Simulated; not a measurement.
The calculation used DFT PBE, scalar-relativistic, plane waves, PAW. Settings: cutoff 420 eV, Γ-centred meshes spaced at most about 0.3 Å⁻¹, and about 0.25 Å⁻¹ or finer for metals (2π included), Gaussian smearing. No spin polarisation.

Each guess is relaxed in cell and atoms at zero pressure, on a coarse mesh first where it starts far from rest and then on a converged one. The steps can't lower the symmetry of the start, but it can rise. Energies are static (0 K, no zero-point motion).

Two unrelaxed guesses for TaAl₄:

A.

Space group I-43m (No. 217). a = 5.886 Å, b = 5.886 Å, c = 5.886 Å, α = 90.00°, β = 90.00°, γ = 90.00°
| atom | site | symmetry | x | y | z |
| --- | --- | --- | --- | --- | --- |
| Ta | 2a | -43m | 0.0000 | 0.0000 | 0.0000 |
| Al | 8c | .3m | 0.1720 | 0.1720 | 0.1720 |

B.

Space group C2/m (No. 12). a = 4.827 Å, b = 2.947 Å, c = 11.509 Å, α = 90.00°, β = 91.89°, γ = 90.00°
```
atom  site  symmetry       x       y       z
  Ta    2a       2/m  0.0000  0.0000  0.0000
  Al    4i         m  0.5664  0.0000  0.7908
  Al    4i         m  0.2111  0.0000  0.5968
```

Problem. Do they relax into the same structure? If not, which is lower?

Solution. No. B ends lower, by 0.30 eV/atom. A: I-43m at 20.4 Å³/atom → Im-3m at 22.7 Å³/atom; B: C2/m at 16.4 Å³/atom → R-3m at 17.0 Å³/atom. Counting all near atoms (those within 1.25 times the shortest distance at each site; a plus sign parts nearer from farther groups), the end of A has Ta 8, Al 2+6 and the end of B has Ta 12, Al 12. End of A. Conventional cell: a = 6.100 Å. Ta has 8 Al at 2.64 Å; around Al lie 2 Ta at 2.64 Å and 6 Al at 3.05 Å. End of B. Conventional cell: a = 2.963 Å, c = 33.512 Å. Ta is surrounded by 6 Al at 2.83 Å and 6 Ta at 2.96 Å; around Al on its first site lie 9 Al at 2.82–2.96 Å and 3 Ta at 2.83 Å; around Al on its second site lie 12 Al at 2.77–2.96 Å.

Shaken at random and relaxed again, the end of A falls into a cell with space group I4mm (No. 107), 9 meV/atom lower, so it is a saddle point or a shallow minimum. Shaken at random and relaxed again, the end of B came back. Spin–orbit coupling, which can matter for Ta, is left out.
